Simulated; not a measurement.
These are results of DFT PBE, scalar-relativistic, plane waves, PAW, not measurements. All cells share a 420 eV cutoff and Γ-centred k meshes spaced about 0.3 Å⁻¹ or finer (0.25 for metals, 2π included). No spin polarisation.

Relaxed structures of Y2CdO4, with energies over the first row. Coordination counts O atoms around Cd and Y (those within 1.25 times the shortest such distance or 1.15 times the sum of covalent radii; a plus sign parts nearer from farther groups; the shortest distance is added where it is long for a bond; a slash parts the counts of unlike sites).

```
#  form                              sites  V (Å³/atom)            coordination  ΔE (meV/atom)
1  P3m1  Y 1c, 1b; Cd 1a; O 1b, 1b, 1a, 1a         16.0             Y 5/6, Cd 4              0
2  R-3m              Y 6c; Cd 3a; O 6c, 6c         14.3  Y 3+4, Cd 6 from 2.5 Å             56
```

A further structure, relaxed alike:

```
CELL_PARAMETERS angstrom
5.54533 0.00000 0.00000
0.00000 3.50356 0.00000
-1.41945 0.00000 5.72992
ATOMIC_POSITIONS crystal
Y 0.50000 0.00000 0.50000
Y 0.50000 0.50000 0.00000
Cd 0.00000 0.00000 0.00000
O 0.71118 0.00000 0.20106
O 0.29246 0.50000 0.27908
O 0.28882 0.00000 0.79895
O 0.70754 0.50000 0.72092
```

**Question.** Where does it fall in the ranking, and at what energy?

**Answer.** It is the highest, 72 meV/atom above row 1, with space group P2/m (No. 10) and 15.9 Å³/atom. Counting O atoms around Cd and Y, this cell has Y 6, Cd 2+4 and row 1 has Y 5/6, Cd 4. Y on its first site has 6 O at 2.32–2.34 Å, 6 Y at 3.43–3.50 Å and 2 Cd at 3.53 Å; around Y on its second site lie 6 O at 2.22–2.28 Å and 4 Cd at 3.28 Å; around Cd lie 2 O at 2.21 Å, 4 O at 2.67 Å, 4 Y at 3.28 Å, 2 Cd at 3.50 Å and 2 Y at 3.53 Å; O on its first site has 1 Cd at 2.21 Å and 3 Y at 2.28–2.34 Å; 1 more site not described.

With atoms moved at random, row 1 and the further cell came back. Row 2 had no clear such test and can be a saddle point.

Wall time of the runs, where recorded: PBE cell relaxation (3 runs, 7 atoms), 4.5 to 11 min each on one thread; PBE phonon run, 42 min on 3 threads. They ran on Intel Xeon at 2.5 GHz (Skylake/Cascade Lake). Launch command of the longest: `dft run input.yaml --threads 3 --pin off --max-ram 7680MiB --backend cpu --events-out ev --progress --plain --runs-dir out`. The times give a sense of scale, and aren't a controlled comparison. The hosts were shared with other jobs. The program was a development build.
